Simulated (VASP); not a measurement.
# BaTe: GW0, energies updated in G, by functional

BaTe, Fm-3m (no. 225), 2 atoms in the cell.

| Functional | Quasiparticle gap on the mesh (eV) | Gap of the starting point on the mesh (eV) | Quasiparticle gap at the zone centre (eV) | Starting gap at the zone centre (eV) | Correction of the gap between the band edges on the mesh (eV) |
|---|---|---|---|---|---|
| LDA | 2.68 | 1.53 | 4.11 | 2.81 | 1.15 |
| PBE | 2.75 | 1.66 | 4.19 | 2.93 | 1.09 |
| PBEsol | 2.71 | 1.57 | 4.14 | 2.86 | 1.14 |
| r2SCAN | 2.92 | 2.03 | 4.36 | 3.34 | 0.89 |
| HSE06 | 3.00 | 2.41 | 4.46 | 3.78 | 0.59 |
| PBE0 | 3.24 | 3.11 | 4.70 | 4.51 | 0.12 |
| HSE03 | 2.94 | 2.20 | 4.39 | 3.56 | 0.74 |
| SCAN | 2.88 | 2.02 | 4.33 | 3.35 | 0.85 |

Limits: spin-orbit coupling is left out, which can change the gap by several tenths of an eV or more with Te; the gaps are those between levels on the mesh, so a band edge that lies off it isn't seen; an odd mesh misses the points of the zone boundary, where band edges often lie.

## Input of the first row

INCAR.step1:
```
PREC = Accurate
ENCUT = 300
ISMEAR = 0
SIGMA = 0.05
LASPH = T
LREAL = F
GGA = CA
ALGO = Normal
EDIFF = 1E-8
NELM = 150
LWAVE = T
LCHARG = F
KPAR = 4
```

INCAR.step2, as INCAR.step1 but for:
```
- ALGO = Normal
- NELM = 150
+ ALGO = Exact
+ NELM = 1
+ ISTART = 1
+ NBANDS = 276
+ LOPTICS = T
```

INCAR.step3:
```
PREC = Accurate
ENCUT = 300
ISMEAR = 0
SIGMA = 0.05
LASPH = T
LREAL = F
GGA = CA
ALGO = EVGW0
NBANDS = 276
NBANDSGW = 16
ENCUTGW = 130
NOMEGA = 96
PRECFOCK = Fast
ISTART = 1
LWAVE = F
LCHARG = F
NELMGW = 4
OMEGAMAX = 20
KPAR = 4
```

KPOINTS:
```
k-points
0
Gamma
  3 3 3
```

POSCAR:
```
BaTe
1.0
    0.0000000000      3.4100000000      3.4100000000
    3.4100000000      0.0000000000      3.4100000000
    3.4100000000      3.4100000000      0.0000000000
Ba Te
1 1
Direct
    0.0000000000      0.0000000000      0.0000000000
    0.5000000000      0.5000000000      0.5000000000
```

Commands (each step's output is kept before the next begins):
```
cat potpaw_LDA.64/Ba_sv_GW/POTCAR potpaw_LDA.64/Te_GW/POTCAR > POTCAR
cp INCAR.step1 INCAR
mpirun -np 4 vasp_std > vasp.out
cp INCAR.step2 INCAR
mpirun -np 4 vasp_std > vasp.out
cp INCAR.step3 INCAR
mpirun -np 4 vasp_std > vasp.out
```

Changes of the last row against the first:
```
(all steps)
- GGA = CA
+ METAGGA = SCAN
+ LMIXTAU = True
- cat potpaw_LDA.64/Ba_sv_GW/POTCAR potpaw_LDA.64/Te_GW/POTCAR > POTCAR
+ cat potpaw_PBE.64/Ba_sv_GW/POTCAR potpaw_PBE.64/Te_GW/POTCAR > POTCAR
```

VASP 6.6.1 took 126 s on 4 cores (Intel Xeon Platinum 8259CL @ 2.50GHz (Skylake/Cascade Lake)), a shared host.
